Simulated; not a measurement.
input.yaml

```yaml
crystal:
  lattice:
    - [0.0, 2.9891047795, 2.9891047795]
    - [2.9891047795, 0.0, 2.9891047795]
    - [2.9891047795, 2.9891047795, 0.0]
  atoms:
    - { symbol: Nb, position: [0.125, 0.125, 0.125] }
    - { symbol: Nb, position: [0.875, 0.875, 0.875] }
hamiltonian:
  xc: lda
  pseudopotentials:
    kind: paw
    paw:
      Nb: "pseudopotentials/Nb.paw"
basis:
  ecutwfc: 420
  fft_grid_basis: typed
kpoints:
  mp_grid: { grid: [11, 11, 11], shift: [0, 0, 0] }
magnetization:
  spin_polarized: false
scf:
  occupations: { method: fermi_dirac, width: 0.1 }
  lower_state_search: "off"
output:
  stress: true
```

and its output:

```
Warning: the record states the generating functional pbe (its physics header spells it `PBE`), which answers neither for hamiltonian.xc's functional nor for the lda family's — results may be inconsistent (PPs are generated against a specific XC)
Engine: dft, aarch64-unknown-linux-gnu
Pseudopotentials: kind: paw
Pseudopotential: Nb, paw, valence charge 13, recommended cutoff 420 eV (normal) 
Functional definition: SPW92
  exchange = slater_x
  correlation = pw_c
Crystal: 2 atoms, lattice volume = 53.414 Å³
Basis set: ecut = 420 eV, 1037 PW (Γ)
Bands: 17, of which v1, the nominal top of the filled ones, is band 13 counted from 1 (12 counted from 0)
Symmetry: 48 space group operations
Space group: Fd-3m (ITA 227), of the structure as read, at distance tolerance 3.8e-5 Å
k-points: 56 of 1331
Non-local potential: Nb, projectors of the file, l = 0: 3, l = 1: 2, l = 2: 2, l = 3: 1
PAW form: soft (Blöchl's): semilocal exchange-correlation on the pseudo side does not see the compensation charge
PAW frozen core: Nb, regenerated for the run's functional, and the local potential with it (the file was generated under x = pbe(κ = 0.804, μ = 0.2195149727645171), c = pbe(β = 0.06672455060314922))
PAW one-centre angular grid: Nb, 590 points (default); XC on 64 Gauss nodes
Initial density: superposition of atomic densities (neutral atoms: chi_scale 0, normalization atom), corrected by the library's trained network
Initial wavefunctions: pseudopotential atomic-orbital guess
Functional: x = slater, c = lda
SCF iter   1: F=—  HF=-8879.877877 eV  |F-HF|=—  |Δ(HF+E_count)|=         —  Δρ=7.10e-3  dr2=7.22e-3  ethr=1.77e-3  ⟨swp⟩=5.2  Hψ=4790  notcnv=0
SCF iter   2: F=—  HF=-8879.877897 eV  |F-HF|=—  |Δ(HF+E_count)|=   1.98e-5  Δρ=3.93e-3  dr2=2.73e-3  ethr=2.78e-5  ⟨swp⟩=1.0  Hψ=1405  notcnv=0
SCF iter   3: F=—  HF=-8879.878275 eV  |F-HF|=—  |Δ(HF+E_count)|=   3.78e-4  Δρ=4.57e-4  dr2=1.86e-4  ethr=1.05e-5  ⟨swp⟩=1.0  Hψ=952  notcnv=0
SCF iter   4: F=—  HF=-8879.878268 eV  |F-HF|=—  |Δ(HF+E_count)|=   7.58e-6  Δρ=6.88e-5  dr2=3.28e-6  ethr=7.17e-7  ⟨swp⟩=2.2  Hψ=1164  notcnv=0
SCF iter   5: F=—  HF=-8879.878270 eV  |F-HF|=—  |Δ(HF+E_count)|=   2.02e-6  Δρ=2.04e-5  dr2=1.87e-7  ethr=1.26e-8  ⟨swp⟩=2.1  Hψ=1200  notcnv=0
SCF iter   6: F=-8879.878270 eV  HF=-8879.878270 eV  |F-HF|=5.77e-9  |Δ(HF+E_count)|=   1.25e-7  Δρ=3.95e-6  dr2=6.07e-9  ethr=3.85e-10  ⟨swp⟩=4.0  Hψ=2991  notcnv=0
SCF 1 converged in 6 iterations: F = -8879.878270 eV  dr2 = 6.07e-9
SCF converged after 6 iterations
Free energy (F): -8879.878270 eV
Harris-Foulkes:  -8879.878270 eV  (|F-HF|=5.77e-9)
Internal energy: -8879.753703 eV  (E = F + TS)
E sigma→0 (E₀):  -8879.815986 eV
Entropy (-TS):   -0.124567 eV (-62.283 meV/atom)
Fermi energy:    10.517829 eV
--- Per-component energies (eV) ---
  E_band       = -318.542514
  E_kinetic    = 789.321063
  E_local      = -2194.529781  (includes V_loc(G=0)·N_el)
  E_nonlocal   = 257.347220
  E_hartree    = 737.008439
  E_xc         = -344.325550
  E_vxc        = -419.403944  (∫ρ·V_xc dr)
  E_paw        = -5932.631335  (= ΣΔE_a)
  E_vpaw       = -225.294419  (= ΣTr[D̂ρ^β])
  E_aug_tail   = 0.000011  (compensation charges beyond the density's cutoff)
  E_ewald      = -2192.795158
  E_core_change = 0.851389  (= ΣΔE_core)
  E_smearing   = -0.124567  (= −TS)
  E_closure    = 0.000000  (closes the sum)
  Σ components = -8879.878270   (vs F -8879.878270, Δ=0.00e0)
--- Stress (GPa, compression-positive) ---
       -7.196729       0.000000       0.000000
        0.000000      -7.196729      -0.000000
        0.000000      -0.000000      -7.196729
  P = ⅓ Tr σ = -7.1967 GPa (-71.967 kbar)
```

The run behind this (2 atoms in its input) needed 1.2 s (wall time) on 2 threads of Arm Neoverse V1. The host was shared, and the program was a development build.
